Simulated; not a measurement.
RbZnF3 (cubic perovskite), relaxed with r2SCAN in a PAW code. The symmetry is Pm-3m (No. 221, cubic); a = 4.107 Å in the conventional setting, 13.85 Å³ an atom. Rb is surrounded by 12 F at 2.90 Å; Zn is surrounded by 6 F at 2.05 Å; F is surrounded by 2 Zn at 2.05 Å and 4 Rb at 2.90 Å.

The axes x, y and z are those of this cell:
```yaml
crystal:
  lattice:
    - [4.10679, 0.00000, 0.00000]
    - [0.00000, 4.10679, 0.00000]
    - [0.00000, 0.00000, 4.10679]
  atoms:
    - { symbol: Rb, position: [0.00000, 0.00000, 0.00000] }
    - { symbol: Zn, position: [0.50000, 0.50000, 0.50000] }
    - { symbol: F, position: [0.50000, 0.50000, 0.00000] }
    - { symbol: F, position: [0.50000, 0.00000, 0.50000] }
    - { symbol: F, position: [0.00000, 0.50000, 0.50000] }
```

Unstrained: The PBE gap is indirect, 3.874 eV (R to Γ), below the direct gap of 5.321 eV at Γ. r2SCAN gives an indirect gap of 4.659 eV, from R to Γ; the least direct gap is 6.222 eV at Γ. The HSE06 gap is indirect, 6.355 eV (R to Γ), below the direct gap of 7.687 eV at Γ. Meshes: PBE 6×6×6, r2SCAN 6×6×6, HSE06 4×4×4. Strains are changes of length per length. After each strain the atoms were relaxed again with r2SCAN within the symmetry that the strain leaves, so tilts or polar shifts that break it weren't tested; points keep the names that they have in the unstrained zone. Note: simulated data, non-magnetic, for a generated structure that need not be the stable one.

Problem. One strain changed the r2SCAN stress by xx +4.20, yy +4.20, zz +4.20 GPa (compression positive) and the gap by +0.143 eV (PBE), +0.149 eV (r2SCAN), +0.182 eV (HSE06). Which kind of strain was it, and roughly how large?

Solution. Isotropic -1.5 % on every length. The pattern of the stress gives the kind; the size needs the stiffness, so it is an estimate.

Problem. Estimate what uniaxial +3.0 % along x, other directions held does to the gap.

Solution. PBE: the gap goes from 3.874 to 3.717 eV (-0.157 eV). r2SCAN: the gap goes from 4.659 to 4.494 eV (-0.165 eV). HSE06: the gap goes from 6.355 to 6.177 eV (-0.178 eV). The r2SCAN energy rises by 4.7 meV an atom.

Problem. Apply uniaxial -4.0 % along z, other directions held. How far does the gap move, against the unstrained cell?

Solution. PBE: the gap goes from 3.874 to 3.895 eV (+0.021 eV). r2SCAN: the gap goes from 4.659 to 4.679 eV (+0.020 eV). HSE06: the gap goes from 6.355 to 6.416 eV (+0.061 eV). The r2SCAN energy rises by 10.7 meV an atom.

Problem. Apply epitaxial +2.5 % in the xy plane, free normal strain -2.00 %. How far does the gap move, against the unstrained cell?

Solution. PBE: the gap goes from 3.874 to 3.691 eV (-0.183 eV). r2SCAN: the gap goes from 4.659 to 4.465 eV (-0.194 eV). HSE06: the gap goes from 6.355 to 6.153 eV (-0.202 eV). The r2SCAN energy rises by 7.0 meV an atom.

The meshes of the hybrids are coarse, so their gaps aren't converged to the digits shown.

Wall-clock times with 5 atoms in the input: PBE single point (5 runs), 1.6 to 3.2 s each; r2SCAN single point (5 runs), 3.7 to 7.6 s each; HSE06 single point (5 runs), 37 to 46 s each. They ran on 2 threads (processor not recorded). Launch command: `dft run input.yaml --threads 2 --pin off --max-ram 2211MiB --backend cpu --events-out ev --progress --plain --runs-dir out`. The times give a sense of scale, and aren't a controlled comparison. The program was a development build.
